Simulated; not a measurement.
## Relaxing copper (diamond)

These are results of DFT, BLYP, plane waves (420 eV) with PAW, scalar-relativistic, not measurements. (PAW data from PBE, frozen cores regenerated.)

k-point mesh 11×11×11, Fermi-Dirac smearing 0.1 eV, no spin polarisation. Cell and atoms relax.

Starting structure:

```yaml
crystal:
  lattice:
    - [0.0, 2.5168736955, 2.5168736955]
    - [2.5168736955, 0.0, 2.5168736955]
    - [2.5168736955, 2.5168736955, 0.0]
  atoms:
    - { symbol: Cu, position: [0.125, 0.125, 0.125] }
    - { symbol: Cu, position: [0.875, 0.875, 0.875] }
hamiltonian:
  xc: blyp
  pseudopotentials:
    kind: paw
    paw:
      Cu: "pseudopotentials/Cu.paw"
basis:
  ecutwfc: 420
  fft_grid_basis: typed
kpoints:
  mp_grid: { grid: [11, 11, 11], shift: [0, 0, 0] }
magnetization:
  spin_polarized: false
scf:
  occupations: { method: fermi_dirac, width: 0.1 }
relax:
  max_steps: 60
  f_tol: 0.01
  cell: {}
```

Problem. The pressure at the start is 20.7 GPa. By how much does the volume change?

Solution. From 15.94 to 20.46 Å³ per atom, 28.3 %. The final cell has a = 5.470 Å.

Problem. How much energy does the relaxation gain?

Solution. 227.5 meV per atom.

Path of the relaxation (the plane waves are chosen anew near the end, which can shift the energy a little):

```tsv
step	E − E(final) (meV/atom)	V (Å³/atom)	P (GPa)	max force (eV/Å)
0	227.46	15.944	20.69	0.000
1	78.10	17.561	9.88	0.000
2	13.56	19.351	2.30	0.000
3	9.14	20.205	-0.49	0.000
4	8.86	20.051	-0.01	0.000
5	1.21	20.051	0.95	0.000
6	0.16	20.355	0.26	0.000
7	0.11	20.461	0.03	0.000
8	0.00	20.461	0.02	0.000
```

Time and hardware: the BLYP relaxation behind this (2 atoms in its input) needed 5.1 s of wall time on 2 threads of AMD EPYC 9R45 (Zen 5). The host was shared, so the time is rough. The program was a development build.
